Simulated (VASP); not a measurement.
# Settings for C₂H₆: constrained molecular dynamics

C₂H₆, molecule in box, 8 atoms in the cell. PBE, constrained or biased molecular dynamics; PAW potentials C, H (PBE set). VASP 6.6.1.

Wanted: energy drift within 1 meV/atom/ps; energy fluctuation within 1 meV/atom.

Held coordinates: all bonds to hydrogen; Force field (from an earlier run): trained on the fly.

POSCAR:
```
H3C
   1.00000000000000
     9.0000000000000000    0.0000000000000000    0.0000000000000000
     0.0000000000000000    8.5000000000000000    0.0000000000000000
     0.0000000000000000    0.0000000000000000    9.0000000000000000
  C               H
     2     6
Direct
     0.4390025520873584    0.4789530388705750    0.4444631269980526
     0.5609784454807459    0.5210232241957140    0.5555213138433996
     0.4822845574801118    0.4061674458236589    0.3530774060611271
     0.3486663064697780    0.4124646548182573    0.4977289170425808
     0.3894842376954451    0.5848906937622430    0.3946599145368989
     0.5176782941988847    0.5936408073973448    0.6470141890361426
     0.6512406664437809    0.5876914238174141    0.5022929685345984
     0.6106649401438881    0.4151216713147874    0.6052421639471991
```

## Time step (fs)

| Time step (fs) | Energy drift (meV/atom/ps) | Energy fluctuation (meV/atom) | Time (s) |
|---|---|---|---|
| 4 | 0.0 | 1.1 | 3.2 |
| 3 | 0.0 | 0.5 | 4.1 |
| 2 | 0.0 | 0.2 | 5.4 |
| 1.5 | 0.0 | 0.1 | 7.0 |
| 1 | 0.0 | 0.0 | 8.6 |
| 0.5 (reference) | 0.0 | 0.0 | 17 |

Chosen: 2, the loosest value from which every tighter one stays within half of the tolerance.

## All choices together

| Input | Energy drift (meV/atom/ps) | Energy fluctuation (meV/atom) | Time (s) |
|---|---|---|---|
| no constraints at a long step (naive) | no result | no result | 1.3 |
| chosen settings | 0.0 | 0.2 | 5.4 |
| reference settings throughout | 0.0 | 0.0 | 17 |

The tolerance is met.

## The input

INCAR:
```
PREC = Normal ; ENCUT = 400
ISYM = 0 ; ISMEAR = 0
SIGMA = 0.05 ; LWAVE = False
LCHARG = False ; ML_LMLFF = True
ML_MODE = run ; NWRITE = 0
IBRION = 0 ; ISIF = 2
TEBEG = 300 ; POTIM = 2.0
RANDOM_SEED = 77179 0 0 ; MDALGO = 1
ANDERSEN_PROB = 0.0 ; SHAKETOL = 1E-6
NSW = 5000 ; ML_OUTBLOCK = 10
```

KPOINTS:
```
k-points
0
Gamma
  1 1 1
```

ICONST:
```
R 1 3 0
R 1 5 0
R 1 4 0
R 2 8 0
R 2 6 0
R 2 7 0
```

Commands:
```
cat potpaw_PBE.64/C/POTCAR potpaw_PBE.64/H/POTCAR > POTCAR
cp ../ML_FF ML_FF
cp ../POSCAR.min POSCAR
mpirun -np 4 vasp_gam > vasp.out
```

Limits: ML_FF is the force field of an earlier training run on this subject; POSCAR.min is its relaxed minimum; no thermostat acts, so the chosen run averages 188 K and not 300 K; forces come from a force field fitted to DFT on this subject alone.

The chosen input took VASP 6.6.1 5.4 s on 4 cores (Intel Xeon Platinum 8559C (Emerald Rapids)), a shared host.

## An input that fails: atom out of range

VASP's message: Error reading ICONST (item 1): invalid definition of coordinate.
